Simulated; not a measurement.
Input

```yaml
crystal:
  lattice:
    - [0.0, 3.5372869589, 3.5372869589]
    - [3.5372869589, 0.0, 3.5372869589]
    - [3.5372869589, 3.5372869589, 0.0]
  atoms:
    - { symbol: Bi, position: [0.125, 0.125, 0.125] }
    - { symbol: Bi, position: [0.875, 0.875, 0.875] }
hamiltonian:
  xc: pbesol
  pseudopotentials:
    kind: paw
    paw:
      Bi: "pseudopotentials/Bi.paw"
basis:
  ecutwfc: 420
  fft_grid_basis: typed
kpoints:
  mp_grid: { grid: [9, 9, 9], shift: [0, 0, 0] }
magnetization:
  spin_polarized: false
scf:
  occupations: { method: fermi_dirac, width: 0.1 }
  lower_state_search: "off"
output:
  stress: true
```

and its output:

```
Warning: the record states the generating functional pbe (its physics header spells it `PBE`), which answers neither for hamiltonian.xc's functional nor for the pbesol family's — results may be inconsistent (PPs are generated against a specific XC)
Engine: dft, aarch64-unknown-linux-gnu
Pseudopotentials: kind: paw
Pseudopotential: Bi, paw, valence charge 15, recommended cutoff 420 eV (normal) 
Functional definition: PBEsol
  exchange = pbesol_x
  correlation = pbesol_c
Crystal: 2 atoms, lattice volume = 88.520 Å³
Basis set: ecut = 420 eV, 1759 PW (Γ)
Bands: 19, of which v1, the nominal top of the filled ones, is band 15 counted from 1 (14 counted from 0)
Symmetry: 48 space group operations
Space group: Fd-3m (ITA 227), of the structure as read, at distance tolerance 4.5e-5 Å
k-points: 35 of 729
Non-local potential: Bi, projectors of the file, l = 0: 2, l = 1: 2, l = 2: 2, l = 3: 2
PAW form: soft (Blöchl's): semilocal exchange-correlation on the pseudo side does not see the compensation charge
PAW frozen core: Bi, regenerated for the run's functional, and the local potential with it (the file was generated under x = pbe(κ = 0.804, μ = 0.2195149727645171), c = pbe(β = 0.06672455060314922))
PAW one-centre angular grid: Bi, 590 points (default); XC on 64 Gauss nodes
Initial density: superposition of atomic densities (neutral atoms: chi_scale 0, normalization atom), corrected by the library's trained network
Initial wavefunctions: pseudopotential atomic-orbital guess
Functional: x = pbesol(κ = 0.804, μ = 0.12345679012345678), c = pbesol(β = 0.046)
SCF iter   1: F=—  HF=-24483.455874 eV  |F-HF|=—  |Δ(HF+E_count)|=         —  Δρ=1.28e-3  dr2=8.82e-4  ethr=1.77e-3  ⟨swp⟩=5.9  Hψ=3478  notcnv=0
SCF iter   2: F=—  HF=-24483.456021 eV  |F-HF|=—  |Δ(HF+E_count)|=   1.47e-4  Δρ=4.39e-4  dr2=1.63e-4  ethr=2.94e-6  ⟨swp⟩=2.2  Hψ=1503  notcnv=0
SCF iter   3: F=—  HF=-24483.455949 eV  |F-HF|=—  |Δ(HF+E_count)|=   7.26e-5  Δρ=1.33e-4  dr2=1.02e-5  ethr=5.42e-7  ⟨swp⟩=2.0  Hψ=1196  notcnv=0
SCF iter   4: F=—  HF=-24483.455960 eV  |F-HF|=—  |Δ(HF+E_count)|=   1.09e-5  Δρ=1.73e-5  dr2=3.50e-7  ethr=3.39e-8  ⟨swp⟩=2.0  Hψ=1189  notcnv=0
iter 5 did not close the SCF: its close was put off for the readings that it lacked (scf_convergence_deferred on its scf_iter line)
SCF iter   5: F=-24483.455960 eV  HF=-24483.455960 eV  |F-HF|=3.46e-9  |Δ(HF+E_count)|=   1.48e-7  Δρ=2.74e-6  dr2=1.28e-8  ethr=1.17e-9  ⟨swp⟩=2.0  Hψ=845  notcnv=0
SCF iter   6: F=-24483.455960 eV  HF=-24483.455960 eV  |F-HF|=6.18e-11  |Δ(HF+E_count)|=  7.06e-10  Δρ=2.80e-7  dr2=1.71e-10  ethr=4.27e-11  ⟨swp⟩=2.4  Hψ=2207  notcnv=0
SCF 1 converged in 6 iterations: F = -24483.455960 eV  dr2 = 1.71e-10
SCF converged after 6 iterations
Free energy (F): -24483.455960 eV
Harris-Foulkes:  -24483.455960 eV  (|F-HF|=6.18e-11)
Internal energy: -24483.415405 eV  (E = F + TS)
E sigma→0 (E₀):  -24483.435682 eV
Entropy (-TS):   -0.040555 eV (-20.278 meV/atom)
Fermi energy:    6.791773 eV
--- Per-component energies (eV) ---
  E_band       = -304.314543
  E_kinetic    = 606.080582
  E_local      = -3681.495177  (includes V_loc(G=0)·N_el)
  E_nonlocal   = 1122.420932
  E_hartree    = 1255.014453
  E_xc         = -300.133878
  E_vxc        = -287.711769  (∫ρ·V_xc dr)
  E_paw        = -21018.506039  (= ΣΔE_a)
  E_vpaw       = -573.636561  (= ΣTr[D̂ρ^β])
  E_aug_tail   = -0.000926  (compensation charges beyond the density's cutoff)
  E_ewald      = -2466.974856
  E_core_change = 0.179504  (= ΣΔE_core)
  E_smearing   = -0.040555  (= −TS)
  E_closure    = 0.000000  (closes the sum)
  Σ components = -24483.455960   (vs F -24483.455960, Δ=0.00e0)
--- Stress (GPa, compression-positive) ---
        1.407009       0.000000       0.000000
       -0.000000       1.407009       0.000000
       -0.000000      -0.000000       1.407009
  P = ⅓ Tr σ = 1.4070 GPa (14.070 kbar)
```

Cost: the PBEsol equation of state behind this (2 atoms in its input) took 1.7 s on 2 threads of Arm Neoverse V1. The host was shared with other jobs. The program was a development build.
